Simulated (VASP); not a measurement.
# PbSe: single point with PBE+D3(BJ)

**What was measured.**

From a printed reference work, monograph, for a bulk crystal of PbSe at 4.2 K: band gap 0.15 eV (direct).

PbSe:

```xyz
2
Lattice="0.0000 3.0671 3.0671 3.0671 0.0000 3.0671 3.0671 3.0671 0.0000" Properties=species:S:1:pos:R:3 pbc="T T T"
Pb    0.0000    0.0000    0.0000
Se    3.0671    3.0671    3.0671
```

- Program: VASP 6.6.1
- Task: single point
- Functional: PBE
- Dispersion: D3(BJ)
- Potentials or basis: VASP PAW PBE potentials, release 64 (Pb_d, Se)
- Cutoff: 500 eV
- k mesh: 10 × 10 × 10
- Occupations: gaussian, width 0.01 eV
- Spin: collinear spin, zero start
- Starting moments: [0.0, 0.0] μB
- Dipole correction: no
- Further INCAR settings: ALGO = Normal; EDIFF = 1e-06; NBANDS = 21

```yaml
Pressure: 0.0 GPa
Band_gap_on_the_k_mesh: 0.31 eV
Net_moment: 0.00 μB per cell
Valence_electrons_inside_the_program's_atomic_spheres: Pb 11.85; Se 3.82
Dispersion_energy_per_atom: -0.366 eV
```

Levels at points of the mesh, in eV from the valence-band top:
Spin up:
| k point | band 7 | band 8 | band 9 | band 10 | band 11 | band 12 | band 13 | band 14 |
| --- | --- | --- | --- | --- | --- | --- | --- | --- |
| (0.00, 0.00, 0.00) | -6.31 | -1.85 | -1.85 | -1.85 | 4.70 | 4.70 | 4.70 | 6.53 |
| (0.50, 0.00, 0.00) | -8.76 | -1.44 | -1.44 | 0.00 | 0.31 | 1.72 | 1.72 | 8.55 |
| (0.50, 0.50, 0.00) | -7.37 | -4.93 | -3.19 | -3.19 | 3.73 | 5.59 | 5.59 | 6.03 |
Spin down:
```
           k point  band 8  band 9  band 10  band 11  band 12  band 13
(0.00, 0.00, 0.00)   -1.85   -1.85    -1.85     4.70     4.70     4.70
(0.50, 0.00, 0.00)   -1.44   -1.44     0.00     0.31     1.72     1.72
(0.50, 0.50, 0.00)   -4.93   -3.19    -3.19     3.73     5.59     5.59
```

Wall time 52 s on 1 thread of Intel(R) Xeon(R) Processor (Emerald Rapids), on a shared host, peak memory 0.26 GiB.

A measured gap of PbSe is 0.15 eV (direct; 4.2 K; a printed reference work, monograph); the calculated 0.31 eV misses it by +0.16 eV. 2 values of this kind are on record (0.15 to 0.28 eV); this one was drawn at random. Spin-orbit coupling on Pb, Se is left out. The value is that of PBE+D3(BJ) on a finite k mesh, which can miss the band edges, without temperature or zero-point motion.

Caveat: spin-orbit coupling is left out, which moves the levels of the heavy elements.
